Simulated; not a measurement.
A relaxed cell of AlIn2Sb3 is given with its symmetry left out. The cell was found from a structure generator's guess, not taken from experiment.

The calculation used an electronic-structure code, DFT PBE, scalar-relativistic, plane waves, PAW. Cutoff 420 eV, Γ-centred mesh, Gaussian smearing, no spin polarisation.

```cif
data_structure
_symmetry_space_group_name_H-M 'P 1'
_symmetry_Int_Tables_number 1
_cell_length_a 3.0524
_cell_length_b 6.0770
_cell_length_c 9.1503
_cell_angle_alpha 90.000
_cell_angle_beta 90.000
_cell_angle_gamma 90.000
_cell_volume 169.73
loop_
_atom_site_label
_atom_site_type_symbol
_atom_site_fract_x
_atom_site_fract_y
_atom_site_fract_z
_atom_site_occupancy
Al1 Al 0.00000 0.00000 0.00000 1
In1 In 0.00000 0.00000 0.67845 1
In2 In 0.00000 0.00000 0.32155 1
Sb1 Sb 0.00000 0.50000 0.00000 1
Sb2 Sb 0.00000 0.50000 0.33391 1
Sb3 Sb 0.00000 0.50000 0.66609 1
```

Energies over the elements count from the elements' standard structures at the same level, with no fitted energy shifts.

Question: What space group does it have?

Answer: Pmmm (No. 47). Conventional cell: a = 3.052 Å, b = 6.077 Å, c = 9.150 Å. Around Al lie 2 In at 2.94 Å, 2 Sb at 3.04 Å and 2 Al at 3.05 Å; In is surrounded by 1 Al at 2.94 Å, 2 Sb at 3.04 Å, 2 In at 3.05 Å and 1 In at 3.27 Å; Sb on a site of symmetry mmm is surrounded by 2 Al at 3.04 Å and 4 Sb at 3.05–3.06 Å; Sb on a site of symmetry mm2 is surrounded by 4 Sb at 3.04–3.06 Å and 2 In at 3.04 Å.

Question: What is its formation energy per atom?

Answer: +0.12 eV/atom. The separate elements lie lower, so it is unstable against them.

Question: Is it a metal?

Answer: Yes, bands cross the Fermi level on the 12×6×4 mesh.

The last run used a 12×6×4 mesh (in the run's order of axes) for its 6-atom cell and Gaussian smearing of 0.10 eV. These runs have no spin–orbit coupling, which can matter for Sb. Symmetry constrained the relaxation, so the result can be a saddle point. Another cell of AlIn2Sb3 relaxed alike, in I-4m2, lies 255 meV/atom lower, so this cell isn't the stable form at this level.

Wall times with 6 atoms in the input, where recorded: PBE single point, 24 s; PBE cell relaxation (3 runs), 4.1 to 12 min each. They ran on one thread of Intel Xeon at 2.5 GHz (Skylake/Cascade Lake). Launch command: `dft run input.yaml --threads 1 --pin off --max-ram 2560MiB --backend cpu --events-out ev --progress --plain --runs-dir out`. This isn't a like-for-like benchmark. The hosts were shared, and the program was a development build.
